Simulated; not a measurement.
Theory: DFT PBE, scalar-relativistic, plane waves, PAW. All cells share a 420 eV cutoff and Γ-centred k meshes spaced at most about 0.3 Å⁻¹ (about 0.25 or finer for metals, 2π included). No spin polarisation.

Each guess is relaxed in cell and atoms at zero pressure, on a coarse mesh first where it starts far from rest and then on a converged one. The steps can't lower the symmetry of the start, but it can rise. Energies are static (0 K, no zero-point motion).

Two unrelaxed guesses for YbPb₅:

A.

```yaml
crystal:
  lattice:
    - [3.54881, 0.00000, 0.00000]
    - [0.00000, 3.54881, 0.00000]
    - [0.00000, 0.00000, 15.03266]
  atoms:
    - { symbol: Yb, position: [0.50000, 0.50000, 0.00000] }
    - { symbol: Pb, position: [0.50000, 0.50000, 0.33448] }
    - { symbol: Pb, position: [0.50000, 0.50000, 0.66552] }
    - { symbol: Pb, position: [0.00000, 0.00000, 0.17599] }
    - { symbol: Pb, position: [0.00000, 0.00000, 0.82401] }
    - { symbol: Pb, position: [0.00000, 0.00000, 0.50000] }
```

B.

```yaml
crystal:
  lattice:
    - [0.00000, 4.39370, 4.39370]
    - [4.39370, 0.00000, 4.39370]
    - [4.39370, 4.39370, 0.00000]
  atoms:
    - { symbol: Yb, position: [0.00000, 0.00000, 0.00000] }
    - { symbol: Pb, position: [0.37522, 0.87435, 0.37522] }
    - { symbol: Pb, position: [0.37522, 0.37522, 0.37522] }
    - { symbol: Pb, position: [0.75000, 0.75000, 0.75000] }
    - { symbol: Pb, position: [0.87435, 0.37522, 0.37522] }
    - { symbol: Pb, position: [0.37522, 0.37522, 0.87435] }
```

Question: Where do they end, and which end is lower?

Answer: A ends lower, by 67 meV/atom. A: P4/mmm at 31.6 Å³/atom → P4/mmm at 31.4 Å³/atom; B: F-43m at 28.3 Å³/atom → F-43m at 33.2 Å³/atom. Counting all near atoms (those within 1.25 times the shortest distance at each site; a plus sign parts nearer from farther groups; a slash parts the counts of unlike sites), the end of A has Yb 12, Pb 12 and the end of B has Yb 16, Pb 6+6/16. End of A. Conventional cell: a = 3.653 Å, c = 14.112 Å. Around Yb lie 8 Pb at 3.43 Å and 4 Yb at 3.65 Å; around Pb on a site of symmetry 4mm lie 12 Pb at 3.50–3.65 Å; Pb on a second site of symmetry 4mm is surrounded by 4 Yb at 3.43 Å and 8 Pb at 3.50–3.65 Å; 1 more site not described. End of B. Conventional cell: a = 9.267 Å. Around Yb lie 16 Pb at 3.84–4.01 Å; around Pb on a site of symmetry 3m lie 6 Pb at 3.26–3.29 Å, 3 Yb at 3.84 Å and 3 Pb at 3.84 Å; Pb on a site of symmetry -43m has 12 Pb at 3.84 Å and 4 Yb at 4.01 Å.

Ends held by symmetry can be saddle points. These runs have no spin–orbit coupling, which can matter for Pb. The 4f shell of Yb is treated without a Hubbard U.
